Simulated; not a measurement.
Theory: DFT PBE, scalar-relativistic, plane waves, PAW. All cells share a 420 eV cutoff and Γ-centred k meshes spaced at most about 0.3 Å⁻¹ (about 0.25 or finer for metals, 2π included). Spin is collinear in cells that carry moments; the others ran without spin or lost their moments.

Formation energies are uncorrected and refer to the elements' standard structures at the same level.

Temperature and zero-point effects are left out. Another magnetic order may lie lower.

Other known phases may be missing.

Q: Which compounds of Ba and V are stable? The compositions tried were Ba3V, Ba2V, BaV2, BaV3.

A: Not one of these. All lie above the elements, the nearest, Ba3V, by 0.652 eV/atom.
